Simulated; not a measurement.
**Charge transition levels of N started in the widest void in rocksalt YN**

Supercell of 65 atoms (a = 9.713 Å, b = 9.713 Å, c = 9.713 Å, α = 90.00°, β = 90.00°, γ = 90.00°), the single k point (¼, ¼, ¼) without its symmetry partners, the program with PAW and plane waves, without spin–orbit coupling. Each charge state was relaxed with PBEsol; other functionals are single points on PBEsol atoms; where several starts ran, each row takes the lowest. The valence top and gap of the host come from its small cell on a dense mesh, with the band extrema sought between the mesh points, lined up by the mean potential. Energies hold the monopole and alignment terms (assumed dielectric constant 20) and put the Fermi level at the host's valence top.

PBEsol (host gap 0.07 eV):

| charge | energy less that of q = 0 (eV) | moment (μB) | nearest atoms to the placed atom or the middle of the vacant sites (Å) |
| --- | --- | --- | --- |
| 0 | 0.000 | 1.0 | N 1.25, Y 2.04, Y 2.49, Y 2.50, Y 2.51, Y 2.57 |
| −1 | 0.161 | 0 (no spin) | N 1.28, Y 2.02, Y 2.47, Y 2.48, Y 2.48, Y 2.48 |
| −2* | 1.348 | 0.7 | N 1.28, Y 2.02, Y 2.47, Y 2.47, Y 2.48, Y 2.48 |

Q: Where do the PBEsol transition levels lie? A level (q/q′) is [E(q′) − E(q)]/(q − q′).

A: Among the charges computed, from the valence top: (0/−1) at 0.16 eV, above the gap; (−1/−2) at 1.19 eV (with a starred state), above the gap.

Q: With a host gap of 1.05 eV, estimate where HSE06 puts the levels of the charges 0, −1.

A: Among the charges computed, from the valence top: (0/−1) at 0.74 eV.

HSE06 (host gap 1.05 eV):

| charge | energy less that of q = 0 (eV) | moment (μB) | nearest atoms to the placed atom or the middle of the vacant sites (Å) |
| --- | --- | --- | --- |
| 0 | 0.000 | 1.0 | N 1.25, Y 2.04, Y 2.49, Y 2.50, Y 2.51, Y 2.57 |
| −1 | 0.743 | 0 (no spin) | N 1.28, Y 2.02, Y 2.47, Y 2.48, Y 2.48, Y 2.48 |

Q: By HSE06 the formation energies against the elements at the valence top are 3.06 eV (q = 0), 3.81 eV (q = −1). Which of these states is stable with the Fermi level 0.26 eV above the valence top?

A: E(q) + q·E_F gives 3.06 eV (q = 0), 3.55 eV (q = −1), so q = 0 (charges beyond the list could lie lower).

* the charge sits partly or wholly in a band of the host, so this cell can't place a level with this state, and a match or miss with it says little.

A level within a few tenths of an eV of an edge may be shallow, or near the edge only because that functional's gap is too small. A cell of this size at one k point can't place a shallow carrier.

Semilocal functionals tend to spread a hole or an electron that a hybrid traps, and a hybrid on PBEsol atoms lacks the distortion that traps it.

Each state relaxed from few starts and may have missed a lower structure; the structure can change with the charge, also beyond the atoms listed.

PBEsol closes or nearly closes the host's gap, so its charge states and levels have no sound basis.

By PBEsol the host's top filled band at this k point lies 0.52 eV below the valence top and its lowest empty band 0.96 eV above the conduction edge. A charge in those bands shifts the levels by as much, and the point-charge term doesn't apply to it.

A level outside the gap means that one of its two charge states isn't stable for a Fermi level in the gap, in this cell.

The added nitrogen doesn't remain an isolated ion in the void but bonds to a lattice nitrogen, with an N–N distance of 1.25 Å in the neutral state. If the pair takes the place of one nitride ion, the formal count is N₂³⁻, with three electrons in the π* orbitals and one unpaired spin, matching the moment of 1.0 μB. The bond is short for that count, and so is the nearest Y–N contact of 2.04 Å. This suggests that π* charge is shared with Y 4d states, that the surrounding cations compress the pair, or both.

A further electron would fill the π* shell, and the lengthening to 1.28 Å fits its antibonding character. HSE06 puts this acceptor level at 0.74 eV, in the upper part of the gap. Of the two charges compared, the neutral one is therefore favoured in p-type material, while in strongly n-type material the defect can capture electrons and partly compensate donors. Its formation energy would rise further under nitrogen-poor growth.

Wall times, where recorded: PBEsol single point (4 runs, 2 to 64 atoms), 1.5 to 24 s each on 7 to 8 threads, plus one NVIDIA GB300 GPU for one of the runs; PBEsol relaxation (3 runs, 65 atoms), 13 to 49 s each on one NVIDIA GB200 or GB300 GPU, with 8 threads; HSE06 single point (6 runs, 2 to 65 atoms), 7 s to 6.4 min each on 7 to 8 threads, plus one NVIDIA GB200 or GB300 GPU for 3 of the runs. They ran on 7 to 8 threads of Arm Neoverse V2 (where recorded), plus one NVIDIA GB200 or GB300 GPU for 7 of the runs. Each time covers all that its run computed. Some machines were shared, so the times are rough. The program was a development build.
